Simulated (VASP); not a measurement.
# CeO (Pm-3m) in VASP: further runs

One crystal, CeO, is run at these levels: PBEsol+U; tasks: single point.

Program: VASP 6.6.1. These are calculated values, not measurements. Logs are shortened: lines on timing, memory, paths and dates and some standing lists are left out, and cuts for length are marked.

### 1 The structure

The structure is cubic, space group Pm-3m (No. 221). The conventional cell has a = 2.888 Å, b = 2.888 Å, c = 2.888 Å, α = 90.00°, β = 90.00°, γ = 90.00°. Around Ce (site symmetry m-3m) lie 8 O at 2.50 Å. O (site symmetry m-3m) is surrounded by 8 Ce at 2.50 Å.

The cell comes from a database or a generator and needn't be the stable form of this composition.

### 2 Single point, PBEsol+U, collinear spin, antiferromagnetic start

Input file INCAR:

```
PREC = Accurate ; ENCUT = 520
EDIFF = 1E-7 ; ISMEAR = 0
SIGMA = 0.05 ; LREAL = False
LASPH = True ; NELM = 150
ALGO = Normal ; ISIF = 2
LWAVE = False ; LCHARG = True
ISPIN = 2 ; MAGMOM = 1 -1 0 0
LORBIT = 11 ; LMAXMIX = 6
LDAU = True ; LDAUTYPE = 2
LDAUL = 3 -1 ; LDAUU = 5 0
LDAUJ = 0 0 ; LDAUPRINT = 1
GGA = PS ; LELF = True
LVHAR = True ; NBANDS = 30
```

Input file KPOINTS:

```
regular mesh
0
Gamma
  7 7 4
```

Input file POSCAR:

```
CeO
1.0
    2.8880971600      0.0000000000      0.0000000000
    0.0000000000      2.8880971600      0.0000000000
    0.0000000000      0.0000000000      5.7761943200
Ce O
2 2
Direct
    0.0000000000      0.0000000000      0.0000000000
    0.0000000000      0.0000000000      0.5000000000
    0.5000000000      0.5000000000      0.2500000000
    0.5000000000      0.5000000000      0.7500000000
```

Potentials or basis: VASP PAW PBE potentials, release 64 (Ce, O).

Command:

```sh
$ cat potpaw_PBE.64/Ce/POTCAR potpaw_PBE.64/O/POTCAR > POTCAR
$ mpirun -np 1 vasp_std > vasp.out
```

OUTCAR:

```text
PREC = Accurate
   ENCUT = 520
   EDIFF = 1E-7
   ISMEAR = 0
   LREAL = False
   LASPH = True
   NELM = 150
   ISIF = 2
   ISPIN = 2
   LORBIT = 11
   GGA = PS

 ion  position               nearest neighbor table
   1  0.000  0.000  0.000-   3 2.50   4 2.50   3 2.50   4 2.50   3 2.50   4 2.50   3 2.50   4 2.50
                             2 2.89   2 2.89
   2  0.000  0.000  0.500-   3 2.50   4 2.50   3 2.50   4 2.50   3 2.50   4 2.50   3 2.50   4 2.50
                             1 2.89   1 2.89
   3  0.500  0.500  0.250-   1 2.50   2 2.50   1 2.50   2 2.50   1 2.50   2 2.50   1 2.50   2 2.50

   4  0.500  0.500  0.750-   1 2.50   2 2.50   1 2.50   2 2.50   1 2.50   2 2.50   1 2.50   2 2.50

  LATTYP: Found a simple tetragonal cell.
 ALAT       =     2.8880971600
 C/A-ratio  =     2.0000000000

  Lattice vectors:

 A1 = (   2.8880971600,   0.0000000000,   0.0000000000)
 A2 = (   0.0000000000,   2.8880971600,   0.0000000000)
 A3 = (   0.0000000000,   0.0000000000,   5.7761943200)

Analysis of symmetry for initial positions (statically):
=====================================================================
 Subroutine PRICEL returns following result:

  LATTYP: Found a simple cubic cell.
 ALAT       =     2.8880971600
[... 12 lines left out ...]
 Subroutine GETGRP returns: Found 16 space group operations
 (whereof 16 operations were pure point group operations)
 out of a pool of 16 trial point group operations.

The static configuration has the point symmetry D_4h.

Analysis of symmetry for dynamics (positions and initial velocities):
=====================================================================
 Subroutine PRICEL returns following result:

  LATTYP: Found a simple cubic cell.
 ALAT       =     2.8880971600
[... 12 lines left out ...]
 Subroutine GETGRP returns: Found 16 space group operations
 (whereof 16 operations were pure point group operations)
 out of a pool of 16 trial point group operations.

The dynamic configuration has the point symmetry D_4h.

Analysis of structural, dynamic, and magnetic symmetry:
=====================================================================
 Subroutine PRICEL returns following result:

  LATTYP: Found a simple cubic cell.
 ALAT       =     2.8880971600
[... 12 lines left out ...]
 Subroutine GETGRP returns: Found 16 space group operations
 (whereof 16 operations were pure point group operations)
 out of a pool of 16 trial point group operations.

The overall configuration has the point symmetry D_4h.

 Subroutine INISYM returns: Found 16 space group operations
 (whereof 16 operations are pure point group operations),
 and found     2 'primitive' translations

----------------------------------------------------------------------------------------

                                     Primitive cell

  volume of cell :      24.0899

  direct lattice vectors                    reciprocal lattice vectors
     2.888097160  0.000000000  0.000000000     0.346248739  0.000000000  0.000000000
     0.000000000  2.888097160  0.000000000     0.000000000  0.346248739  0.000000000
     0.000000000  0.000000000  2.888097160     0.000000000  0.000000000  0.346248739

  length of vectors
     2.888097160  2.888097160  2.888097160     0.346248739  0.346248739  0.346248739

  position of ions in fractional coordinates (direct lattice)
     0.000000000  0.000000000  0.000000000
     0.500000000  0.500000000  0.500000000

  ion indices of the primitive-cell ions
   primitive index   ion index
[... 164 lines left out ...]
  o =  0.0211  v =  0.0000  0.0000 -0.0000  1.0000  0.0000 -0.0000  0.0000  0.0000  0.0000  0.0000  0.0000  0.0000  0.0000  0.0000      0.0000  0.0000  0.0000  0.0000  0.0000  0.0000  0.0000  0.0000  0.0000  0.0000  0.0000  0.0000  0.0000  0.0000
  o =  0.0219  v =  0.0000  0.0000  0.0000  0.0000  0.0000  0.0000  0.0000  0.0000  0.0000  0.0000 -1.0000  0.0000  0.0000 -0.0000      0.0000  0.0000  0.0000  0.0000  0.0000  0.0000  0.0000  0.0000  0.0000  0.0000  0.0000  0.0000  0.0000  0.0000
  o =  0.0304  v =  0.0000  0.0000  0.0000  0.0000  0.0000  0.0000  0.0000 -0.0000  1.0000 -0.0000  0.0000  0.0000 -0.0000  0.0000      0.0000  0.0000  0.0000  0.0000  0.0000  0.0000  0.0000  0.0000  0.0000  0.0000  0.0000  0.0000  0.0000  0.0000
  o =  0.0324  v =  0.0000  1.0000  0.0000 -0.0000  0.0000 -0.0000  0.0000  0.0000  0.0000  0.0000  0.0000  0.0000  0.0000  0.0000      0.0000  0.0000  0.0000  0.0000  0.0000  0.0000  0.0000  0.0000  0.0000  0.0000  0.0000  0.0000  0.0000  0.0000
  o =  0.5128  v = -0.6431  0.0000 -0.7658 -0.0000 -0.0000 -0.0000  0.0000  0.0000  0.0000  0.0000  0.0000  0.0000  0.0000  0.0000      0.0000  0.0000  0.0000  0.0000  0.0000  0.0000  0.0000  0.0000  0.0000  0.0000  0.0000  0.0000  0.0000  0.0000
  o =  0.5128  v =  0.0000 -0.0000  0.0000  0.0000 -0.7658  0.0000  0.6431  0.0000  0.0000  0.0000  0.0000  0.0000  0.0000  0.0000      0.0000  0.0000  0.0000  0.0000  0.0000  0.0000  0.0000  0.0000  0.0000  0.0000  0.0000  0.0000  0.0000  0.0000

atom =   2  type =  1  l = 3

 onsite density matrix

spin component  1

  0.0163 -0.0000  0.0050  0.0000  0.0000  0.0000 -0.0000
 -0.0000  0.0304 -0.0000 -0.0000  0.0000 -0.0000 -0.0000
  0.0050 -0.0000  0.0151  0.0000 -0.0000  0.0000  0.0000
  0.0000 -0.0000  0.0000  0.0219 -0.0000 -0.0000 -0.0000
  0.0000  0.0000 -0.0000 -0.0000  0.0151 -0.0000 -0.0050
  0.0000 -0.0000  0.0000 -0.0000 -0.0000  0.0097  0.0000
 -0.0000 -0.0000  0.0000 -0.0000 -0.0050  0.0000  0.0163

spin component  2

  0.2188 -0.0000  0.2469 -0.0000  0.0000  0.0000 -0.0000
 -0.0000  0.0324  0.0000 -0.0000  0.0000 -0.0000 -0.0000
  0.2469  0.0000  0.3055  0.0000 -0.0000  0.0000  0.0000
 -0.0000 -0.0000  0.0000  0.0211 -0.0000 -0.0000 -0.0000
  0.0000  0.0000 -0.0000 -0.0000  0.3055 -0.0000 -0.2469
  0.0000 -0.0000  0.0000 -0.0000 -0.0000  0.0111 -0.0000
 -0.0000 -0.0000  0.0000 -0.0000 -0.2469 -0.0000  0.2188

 occupancies and eigenvectors

  o =  0.0097  v =  0.0000  0.0000 -0.0000  0.0000  0.0000  1.0000 -0.0000  0.0000  0.0000  0.0000  0.0000  0.0000  0.0000  0.0000      0.0000  0.0000  0.0000  0.0000  0.0000  0.0000  0.0000  0.0000  0.0000  0.0000  0.0000  0.0000  0.0000  0.0000
  o =  0.0107  v = -0.0043  0.0000  0.0048 -0.0000 -0.7461  0.0000 -0.6658  0.0000  0.0000  0.0000  0.0000  0.0000  0.0000  0.0000      0.0000  0.0000  0.0000  0.0000  0.0000  0.0000  0.0000  0.0000  0.0000  0.0000  0.0000  0.0000  0.0000  0.0000
  o =  0.0107  v = -0.6658 -0.0000  0.7461  0.0000  0.0048  0.0000  0.0043  0.0000  0.0000  0.0000  0.0000  0.0000  0.0000  0.0000      0.0000  0.0000  0.0000  0.0000  0.0000  0.0000  0.0000  0.0000  0.0000  0.0000  0.0000  0.0000  0.0000  0.0000
  o =  0.0111  v =  0.0000  0.0000  0.0000  0.0000  0.0000  0.0000  0.0000 -0.0000 -0.0000  0.0000 -0.0000 -0.0000 -1.0000 -0.0000      0.0000  0.0000  0.0000  0.0000  0.0000  0.0000  0.0000  0.0000  0.0000  0.0000  0.0000  0.0000  0.0000  0.0000
  o =  0.0115  v =  0.0000  0.0000  0.0000  0.0000  0.0000  0.0000  0.0000  0.0030  0.0000 -0.0025  0.0000 -0.6431  0.0000 -0.7658      0.0000  0.0000  0.0000  0.0000  0.0000  0.0000  0.0000  0.0000  0.0000  0.0000  0.0000  0.0000  0.0000  0.0000
  o =  0.0115  v =  0.0000  0.0000  0.0000  0.0000  0.0000  0.0000  0.0000  0.7658  0.0000 -0.6431  0.0000  0.0025 -0.0000  0.0030      0.0000  0.0000  0.0000  0.0000  0.0000  0.0000  0.0000  0.0000  0.0000  0.0000  0.0000  0.0000  0.0000  0.0000
  o =  0.0207  v =  0.0109  0.0000  0.0097  0.0000  0.6657 -0.0000 -0.7461  0.0000  0.0000  0.0000  0.0000  0.0000  0.0000  0.0000      0.0000  0.0000  0.0000  0.0000  0.0000  0.0000  0.0000  0.0000  0.0000  0.0000  0.0000  0.0000  0.0000  0.0000
  o =  0.0207  v =  0.7461 -0.0000  0.6657 -0.0000 -0.0097  0.0000  0.0109  0.0000  0.0000  0.0000  0.0000  0.0000  0.0000  0.0000      0.0000  0.0000  0.0000  0.0000  0.0000  0.0000  0.0000  0.0000  0.0000  0.0000  0.0000  0.0000  0.0000  0.0000
  o =  0.0211  v =  0.0000  0.0000  0.0000  0.0000  0.0000  0.0000  0.0000 -0.0000 -0.0000  0.0000  1.0000  0.0000 -0.0000  0.0000      0.0000  0.0000  0.0000  0.0000  0.0000  0.0000  0.0000  0.0000  0.0000  0.0000  0.0000  0.0000  0.0000  0.0000
  o =  0.0219  v = -0.0000  0.0000 -0.0000 -1.0000  0.0000  0.0000 -0.0000  0.0000  0.0000  0.0000  0.0000  0.0000  0.0000  0.0000      0.0000  0.0000  0.0000  0.0000  0.0000  0.0000  0.0000  0.0000  0.0000  0.0000  0.0000  0.0000  0.0000  0.0000
  o =  0.0304  v =  0.0000 -1.0000 -0.0000 -0.0000 -0.0000  0.0000 -0.0000  0.0000  0.0000  0.0000  0.0000  0.0000  0.0000  0.0000      0.0000  0.0000  0.0000  0.0000  0.0000  0.0000  0.0000  0.0000  0.0000  0.0000  0.0000  0.0000  0.0000  0.0000
  o =  0.0324  v =  0.0000  0.0000  0.0000  0.0000  0.0000  0.0000  0.0000 -0.0000  1.0000  0.0000  0.0000  0.0000 -0.0000  0.0000      0.0000  0.0000  0.0000  0.0000  0.0000  0.0000  0.0000  0.0000  0.0000  0.0000  0.0000  0.0000  0.0000  0.0000
  o =  0.5128  v =  0.0000  0.0000  0.0000  0.0000  0.0000  0.0000  0.0000  0.6431  0.0000  0.7658 -0.0000  0.0000  0.0000 -0.0000      0.0000  0.0000  0.0000  0.0000  0.0000  0.0000  0.0000  0.0000  0.0000  0.0000  0.0000  0.0000  0.0000  0.0000
  o =  0.5128  v =  0.0000  0.0000  0.0000  0.0000  0.0000  0.0000  0.0000  0.0000  0.0000  0.0000  0.0000 -0.7658  0.0000  0.6431      0.0000  0.0000  0.0000  0.0000  0.0000  0.0000  0.0000  0.0000  0.0000  0.0000  0.0000  0.0000  0.0000  0.0000

 number of electron      35.9999996 magnetization       0.0000000

 Free energy of the ion-electron system (eV)
  ---------------------------------------------------
  ext. energy  EPLUGINS =         0.00000000
  ---------------------------------------------------
  free energy    TOTEN  =       -27.79160319 eV

  energy without entropy =      -27.78552618  energy(sigma->0) =      -27.78856469

 E-fermi :  13.6224     XC(G=0): -13.4185

 val. band max:       13.6059142699   @ k =   0.1429   0.1429   0.5000
 cond. band min:      13.6405842923   @ k =   0.1429   0.1429   0.0000
 fundamental gap:      0.0346700224
 Fermi energy:        13.6224325705

 spin component 1

 k-point     1 :       0.0000    0.0000    0.0000
  band No.  band energies     occupation
      1     -22.6442      1.00000
      2     -21.6148      1.00000
      3      -9.9317      1.00000
      4      -6.7025      1.00000
      5      -3.1288      1.00000
      6      -3.0524      1.00000
[... 1577 lines left out ...]
     29      16.8489      0.00000
     30      16.9113      0.00000

 [... further k-points ...]

------------------------ aborting loop because EDIFF is reached ----------------------------------------

  FORCE on cell =-STRESS in cart. coord.  units (eV):
  Direction    XX          YY          ZZ          XY          YZ          ZX
  --------------------------------------------------------------------------------------
  -------------------------------------------------------------------------------------
  Total       14.6082495     14.6082495     13.8688433      0.0000000     -0.0000000     -0.0000000
  in kB      485.7841791    485.7841791    461.1958907      0.0000000     -0.0000000     -0.0000000
  external PRESSURE =     477.5880830 kB  Pullay stress =       0.0000000 kB

 VOLUME and BASIS-vectors are now :
 -----------------------------------------------------------------------------
  energy-cutoff  :      520.00
  volume of cell :       48.18
      direct lattice vectors                 reciprocal lattice vectors
     2.888097160  0.000000000  0.000000000     0.346248739  0.000000000  0.000000000
     0.000000000  2.888097160  0.000000000     0.000000000  0.346248739  0.000000000
     0.000000000  0.000000000  5.776194320     0.000000000  0.000000000  0.173124370

 POSITION                                       TOTAL-FORCE (eV/Angst)
 -----------------------------------------------------------------------------------
      0.00000      0.00000      0.00000         0.000000      0.000000     -0.000000
      0.00000      0.00000      2.88810         0.000000      0.000000      0.000000
      1.44405      1.44405      1.44405         0.000000      0.000000      0.000000
      1.44405      1.44405      4.33215        -0.000000     -0.000000      0.000000
 -----------------------------------------------------------------------------------
    total drift:                                0.000000     -0.000000     -0.000000

  FREE ENERGIE OF THE ION-ELECTRON SYSTEM (eV)
  ---------------------------------------------------
  free  energy   TOTEN  =       -27.7916031902 eV

  energy  without entropy=      -27.7855261848  energy(sigma->0) =      -27.78856469

 total charge

# of ion       s       p       d       f       tot
--------------------------------------------------
    1        2.029   5.687   1.367   1.226  10.309
    2        2.029   5.687   1.367   1.226  10.309
    3        1.561   3.473   0.000   0.000   5.035
    4        1.561   3.473   0.000   0.000   5.035
--------------------------------------------------
tot          7.181  18.322   2.735   2.451  30.689

 magnetization (x)

# of ion       s       p       d       f       tot
--------------------------------------------------
    1        0.002   0.003   0.165   0.985   1.155
    2       -0.002  -0.003  -0.165  -0.985  -1.155
    3        0.000   0.000   0.000   0.000   0.000
    4        0.000   0.000   0.000   0.000   0.000
--------------------------------------------------
tot          0.000   0.000   0.000   0.000   0.000
```

It took 1.7 min on 1 thread of Intel Xeon Platinum 8488C (Sapphire Rapids), shared host; peak memory 0.24 GiB.

Results:

```
Free energy                                           : -27.7916 eV
Pressure                                              : 47.8 GPa
Band gap on the k mesh                                : none (metal or under the smearing width)
Net moment                                            : 0.00 μB per cell
Site moments                                          : Ce +1.16, -1.16; O +0.00 μB
Valence electrons inside the program's atomic spheres : Ce 10.31; O 5.04
```

Eigenvalues of the final occupation matrices:
| site | spin | trace | eigenvalues |
| --- | --- | --- | --- |
| site 1 f | 1 | 1.11 | 0.01 0.01 0.01 0.02 0.03 0.51 0.51 |
| site 1 f | 2 | 0.12 | 0.01 0.01 0.01 0.02 0.02 0.02 0.03 |
| site 2 f | 1 | 0.12 | 0.01 0.01 0.01 0.02 0.02 0.02 0.03 |
| site 2 f | 2 | 1.11 | 0.01 0.01 0.01 0.02 0.03 0.51 0.51 |

Caveat: the magnetic or orbital state may not be the lowest; the pressure on the cell as given is tens of GPa; the PAW data sets were made with another functional, which shifts forces and pressure a little; spin-orbit coupling is left out, which moves the levels of the heavy elements. The state reached can hang on the start; a lower one may exist.

### 3 Single point, PBEsol+U, collinear spin, random start

This run uses another cell than the first one: it holds 2 atoms, not 4.

Input file INCAR:

```
SYSTEM = CeO
PREC = Accurate
ENCUT = 520
EDIFF = 1E-6
ISMEAR = 0
SIGMA = 0.05
LREAL = .FALSE.
LASPH = .TRUE.
NELM = 100
ALGO = Normal
ISIF = 2
LWAVE = .FALSE.
LCHARG = .FALSE.
ISPIN = 2
MAGMOM = -0.69 0
LORBIT = 11
LMAXMIX = 6
LDAU = .TRUE.
LDAUTYPE = 2
LDAUL = 3 -1
LDAUU = 5 0
LDAUJ = 0 0
LDAUPRINT = 1
GGA = PS
NBANDS = 20
```

Input file KPOINTS:

```
regular mesh
0
G
  7 7 7
  0 0 0
```

Input file POSCAR:

```
CeO
1.0
    2.8880971600      0.0000000000      0.0000000000
    0.0000000000      2.8880971600      0.0000000000
    0.0000000000      0.0000000000      2.8880971600
Ce O
1 1
Direct
    0.0000000000      0.0000000000      0.0000000000
    0.5000000000      0.5000000000      0.5000000000
```

Potentials or basis: VASP PAW PBE potentials, release 64 (Ce, O).

Command:

```sh
$ cat potpaw_PBE.64/Ce/POTCAR potpaw_PBE.64/O/POTCAR > POTCAR
$ mpirun -np 1 vasp_std > vasp.out
```

Wall time 22 s (1 thread of Intel Xeon Platinum 8488C (Sapphire Rapids), shared host); peak memory 0.17 GiB.

The run converged. Its results:

- Free energy: -13.6931 eV
- Pressure: 45.3 GPa
- Band gap on the k mesh: none (metal or under the smearing width)
- Net moment: -0.94 μB per cell
- Site moments: Ce -0.91; O +0.02 μB
- Valence electrons inside the program's atomic spheres: Ce 10.26; O 5.02

Levels at points of the mesh, in eV from the Fermi level:
Spin up:
```
           k point  band 7  band 8  band 9  band 10  band 11  band 12
(0.00, 0.00, 0.00)   -4.55   -4.55   -3.35    -3.35     1.81     1.81
```
Spin down:
```tsv
k point	band 6	band 7	band 8	band 9	band 10	band 11	band 12	band 13	band 14	band 15
(0.00, 0.00, 0.00)	-4.64	-4.64	-4.64	-3.75	-3.75	1.07	1.07	1.07	1.44	1.44
```

Eigenvalues of the final occupation matrices:
```csv
site,spin,trace,eigenvalues
site 1 f,1,0.15,0.01 0.01 0.01 0.03 0.03 0.03 0.03
site 1 f,2,0.90,0.01 0.01 0.01 0.04 0.28 0.28 0.28
```

Caveat: the magnetic or orbital state may not be the lowest; the pressure on the cell as given is tens of GPa; the PAW data sets were made with another functional, which shifts forces and pressure a little; spin-orbit coupling is left out, which moves the levels of the heavy elements. The state reached can hang on the start; a lower one may exist.

(Part 1 of 2 ends here.)
